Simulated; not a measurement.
**What a trial cell of Sn3W relaxes into**

These are results of an electronic-structure code, DFT PBE, scalar-relativistic, plane waves, PAW, not measurements. Cutoff 420 eV, Γ-centred k mesh, Gaussian smearing, no spin polarisation in the final step.

The start puts Sn3W on the A15 structure type (Pm-3n, No. 223), with W in place of Si, Sn in place of Cr, at a guessed volume.

```
Sn W
1.0
     5.78025    0.00000    0.00000
     0.00000    5.78025    0.00000
     0.00000    0.00000    5.78025
Sn W
6 2
Cartesian
  0.0000 2.8901 1.4451
  0.0000 2.8901 4.3352
  1.4451 0.0000 2.8901
  4.3352 0.0000 2.8901
  2.8901 4.3352 0.0000
  2.8901 1.4451 0.0000
  0.0000 0.0000 0.0000
  2.8901 2.8901 2.8901
```

Cell and atoms relax at zero pressure; the relaxation can't lower the symmetry of the start. After a coarse first stage the cell is made exact in the group found at 0.06 Å.

Energies over the elements count from the elements' standard structures at the same level, with no empirical corrections.

**Question.** Which crystal results?

**Answer.** It keeps Pm-3n (No. 223). The result has the A15 structure. Conventional cell: a = 5.573 Å. Around Sn lie 2 Sn at 2.79 Å, 4 W at 3.12 Å and 8 Sn at 3.41 Å; W has 12 Sn at 3.12 Å.

```xyz
8
Lattice="5.5730 0.0000 0.0000 0.0000 5.5730 0.0000 0.0000 0.0000 5.5730" Properties=species:S:1:pos:R:3 pbc="T T T"
Sn    0.0000    2.7865    1.3933
Sn    0.0000    2.7865    4.1798
Sn    1.3933    0.0000    2.7865
Sn    4.1798    0.0000    2.7865
Sn    2.7865    4.1798    0.0000
Sn    2.7865    1.3933    0.0000
W     0.0000    0.0000    0.0000
W     2.7865    2.7865    2.7865
```

**Question.** What are its volume, energy, density and gap?

**Answer.** The volume per atom is 21.64 Å³ and the density is 10.36 g/cm³. The energy over the elements is 0.63 eV/atom. The gap on the 8×8×8 mesh is 0 eV (a metal).

The final run used a 8×8×8 mesh on its 8-atom cell and 0.10 eV smearing. For metals, differences of a few meV/atom aren't resolved. Spin–orbit coupling is left out. A later test with randomly moved atoms came back to it. The steps took about 90 core-seconds in all.

Cost: 5 runs of about 3.5 core-minutes in all, on Intel Xeon 6975P-C (Granite Rapids) (shared hosts).